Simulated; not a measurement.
# Is this Si5GeC6 structure stable?

The structure comes from a generated guess, relaxed at this level; another structure or a mixture of phases may lie lower.

The calculation used an electronic-structure code, DFT PBE, scalar-relativistic, plane waves, PAW. The final run on the 12-atom cell used 420 eV, a Γ-centred 12×12×2 mesh, 0.02 eV smearing and no spin polarisation.

```
Si Ge C
1.0
     3.12381    0.00000    0.00000
    -1.56190    2.70530    0.00000
     0.00000    0.00000   15.30936
Si Ge C
5 1 6
Direct
  0.00000 0.00000 0.87344
  0.33333 0.66667 0.70854
  0.66667 0.33333 0.54364
  0.00000 0.00000 0.37868
  0.66667 0.33333 0.03819
  0.33333 0.66667 0.20770
  0.00000 0.00000 0.99743
  0.33333 0.66667 0.83251
  0.66667 0.33333 0.66761
  0.00000 0.00000 0.50270
  0.33333 0.66667 0.33850
  0.66667 0.33333 0.16105
```

The zero of energy is the elements' standard structures at the same level; no fitted shifts are applied.

**Question.** These tests were run: energy against the elements; phonons at Γ; elastic tensor. What do they show?

**Answer.**

```
                       test                        result
energy against the elements                −0.085 eV/atom
               phonons at Γ  lowest optical mode 118 cm⁻¹
             elastic tensor      least eigenvalue 124 GPa
```

It fails none of these tests. Other phases of the system weren't compared here, so this isn't yet thermodynamic stability. Phonons away from Γ weren't computed.

The reference form of C is held partly by dispersion forces, which this level lacks. The run for the phonons used a 12×12×2 k mesh. The run for the elastic tensor used a 12×12×2 k mesh.

Wall times, where recorded: PBE single point (12 atoms), 8.4 s; PBE cell relaxation (2 runs, 12 atoms), 66 s to 2.6 min each; PBE phonon run, 34 min; PBE elastic-constant run (12 atoms), 43 min. They ran on one thread of AMD EPYC (Zen 3). Launch command: `dft run input.yaml --threads 1 --pin off --max-ram 2560MiB --backend cpu --events-out ev --progress --plain --runs-dir out`. The times give a sense of scale, and aren't a controlled comparison. The hosts were shared, and the program was a development build.
